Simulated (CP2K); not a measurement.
Runs of CP2K 2026.2 on TiO. The structure is cubic, space group F-43m (No. 216). The conventional cell has a = 4.939 Å, b = 4.939 Å, c = 4.939 Å, α = 90.00°, β = 90.00°, γ = 90.00°. Ti (site symmetry -43m) is surrounded by 4 O at 2.14 Å. O (site symmetry -43m) is surrounded by 4 Ti at 2.14 Å. The cell comes from a database or a generator and needn't be the stable form of this composition.

```csv
level,gap on the mesh (eV),pressure (GPa)
RPBE,none,(a)
PBEsol,none,-25.3
WC,none,-25.3
LDA,none,-28.6
r2SCAN,none,-24.7
HLE16,none,-33.9
PBE,none,-21.2
```

Alike in all rows: task band structure; potentials or basis POTENTIAL_UZH Ti GTH-PBE-q12, O GTH-PBE-q6; TZVP-MOLOPT-PBE-GTH basis; no spin polarisation; cell as given; k mesh 9 × 9 × 9; smearing fermi-dirac 0.05 eV.

Estimate the missing entries.

(a) -18.2.

Caveats: the basis of atomic orbitals isn't converged, which shifts pressures, moduli and gaps; semilocal functionals often make such compounds metallic where correlation or magnetic order opens a gap, which also shifts bond lengths; the potentials were made for another functional, which shifts forces and pressure (some runs); the pressure on the cell as given is tens of GPa (some runs); the potentials were made for a functional far from this one (some runs); the cell as given lies far from equilibrium (some runs).

A gap of «none» marks a metal or a gap under the smearing width.

Wall time of the runs with 2 atoms in the input: LDA band structure, 51 s; PBEsol band structure, 54 s; WC band structure, 54 s; PBE band structure, 56 s; RPBE band structure, 60 s; HLE16 band structure, 83 s; r2SCAN band structure, 2.9 min. They ran on one thread of Arm Neoverse V1. The times give a sense of scale, and aren't a controlled comparison. The hosts were shared with other jobs, which can slow a run.
